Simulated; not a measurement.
Computed with DFT PBE, scalar-relativistic, plane waves, PAW. Settings: cutoff 420 eV, Γ-centred meshes spaced at most about 0.3 Å⁻¹, and about 0.25 Å⁻¹ or finer for metals (2π included), Gaussian smearing. No spin polarisation.

All energies are static (0 K, no zero-point motion).

Question: Which of these relaxed structures of MnB6 is the lowest in energy?
1.

```
Mn B
1.0
     2.54177   -2.92261    0.00000
     2.54177    2.92261    0.00000
     0.00000    0.00000    3.61997
Mn B
1 6
Direct
  0.00000 0.00000 0.00000
  0.50000 0.00000 0.25384
  0.00000 0.50000 0.74616
  0.50000 0.00000 0.74616
  0.00000 0.50000 0.25384
  0.80153 0.80153 0.50000
  0.19847 0.19847 0.50000
```

2.

```
Mn B
1.0
     3.56634    0.00000    0.00000
    -1.78317    3.08854    0.00000
     0.00000    0.00000    5.39915
Mn B
1 6
Direct
  0.00000 0.00000 0.50000
  0.50000 0.50000 0.29854
  0.00000 0.50000 0.29854
  0.50000 0.00000 0.29854
  0.00000 0.50000 0.70146
  0.50000 0.00000 0.70146
  0.50000 0.50000 0.70146
```

3.

```
Mn B
1.0
     4.60268    0.00000    0.00000
    -2.30134    3.98604    0.00000
     0.00000    0.00000    2.74447
Mn B
1 6
Direct
  0.00000 0.00000 0.00000
  0.85217 0.57778 0.50000
  0.42222 0.27439 0.50000
  0.72561 0.14783 0.50000
  0.14783 0.42222 0.50000
  0.57778 0.72561 0.50000
  0.27439 0.85217 0.50000
```

Answer: 1. The next of these, cell 2, lies 103 meV/atom higher. Forms: cell 1 Cmmm; cell 2 P6/mmm; cell 3 P6/m. Counting B atoms around Mn (those within 1.25 times the shortest such distance or 1.15 times the sum of covalent radii, 1.27 where that leaves under three): cell 1 has Mn 12; cell 2 has Mn 12; cell 3 has Mn 12. Cell 1 holds B–B nets (shortest 1.73 Å); cell 2 holds B–B nets (shortest 1.78 Å); cell 3 holds B–B nets (shortest 1.71 Å). All come from invented guesses.

For metals, differences of a few meV/atom aren't resolved. No dispersion correction is applied, so the spacing and binding between layers, chains or molecules are poorly described (P6/mmm), and this can change margins and order among such cells. A magnetic state wasn't ruled out in cells without spin, among them Cmmm, P6/mmm, P6/m. Cells relaxed within their symmetry can be saddle points. Some types were kept out of the candidates beforehand, so the set may lack a known form.
